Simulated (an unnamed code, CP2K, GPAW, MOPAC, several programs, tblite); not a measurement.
BeI2 (3R-MoS2 type) from semi-empirical methods to plane-wave DFT

BeI2 in the 3R-MoS2-type structure, relaxed with r2SCAN+rVV10 in the unnamed code, was computed with several methods. The symmetry is R3m (No. 160, trigonal); conventional cell a = 3.785 Å, c = 21.010 Å, 28.96 Å³ an atom. Around Be lie 6 I at 2.77 Å; around I lie 3 Be at 2.77 Å. No spin polarisation. The prototype was imposed, so other structures may be more stable.

```
CELL_PARAMETERS angstrom
1.89237 1.09256 7.00322
-1.89237 1.09256 7.00322
0.00000 -2.18513 7.00322
ATOMIC_POSITIONS crystal
Be 0.00001 0.00001 0.00001
I 0.41411 0.41411 0.41411
I 0.25255 0.25255 0.25255
```

Gaps and times are for a single point on this cell; volume and bulk modulus come from each method's own relaxation or energy curve at fixed shape, which is too stiff where a cell has free coordinates or axes. Times are rough, from shared hosts (Arm Neoverse V1), and each method has its own mesh and cell size. A double dagger marks a value from a curve with shape and coordinates held. PM6 (MOPAC), PM7 (MOPAC), GFN1-xTB (tblite), GFN2-xTB (tblite) treat a cluster of cells at its zone centre, which samples few k points: where these miss a band edge, the gap comes out too large for that reason alone. Gaps from k meshes are read at a limited set of points (mesh, symmetry points, PBE's band edges), so each method's own least gap may be somewhat smaller. xTB and the PM methods were fitted mostly to molecules, and can miss a solid's gap by electronvolts. Minimal bases can be far off for gaps. Curves at held shape can't give the bulk modulus of a layered or molecular crystal, so none is listed. GLLB-SC's gap includes the derivative discontinuity. d marks a direct gap, i an indirect one (no mark: not told apart), a dash a value that wasn't computed or didn't pass its checks.

```csv
method,kind,gap (eV),own volume (Å³/atom),bulk modulus (GPa),atoms computed,processor time
light PBE (260 eV and a coarse mesh),light plane-wave,1.35 i,–,–,3,2.2 s
PBE/single zeta (GPAW),small basis,0.51 i,–,–,3,–
GFN1-xTB (tblite),tight binding,2.34,30.68‡,–,81,–
GFN2-xTB (tblite),tight binding,3.22,–,–,81,–
PM7 (MOPAC),semi-empirical,7.70,29.19‡,–,81,–
PM6 (MOPAC),semi-empirical,5.87,–,–,81,–
PBE,semilocal,1.36 i,–,–,3,15 s
PBE/SZV (CP2K),small basis,0.45 i,–,–,3,–
PBE/DZVP (CP2K),small basis,1.32 i,–,–,3,–
r2SCAN,semilocal,1.70 i,–,–,3,33 s
GLLB-SC (GPAW),model potential,2.48,–,–,3,–
```

Against r2SCAN (1.70 eV) and with closed or daggered gaps left aside, the nearest gap at the points sampled is that of PBE (-0.34 eV) and the farthest that of PM7 (MOPAC) (+6.00 eV). r2SCAN is only a yardstick of convenience: semilocal gaps usually lie below measured ones, which GLLB-SC and hybrids aim to mend.

Spin-orbit coupling is left out, which matters wherever the heavy atoms make up the band edges.
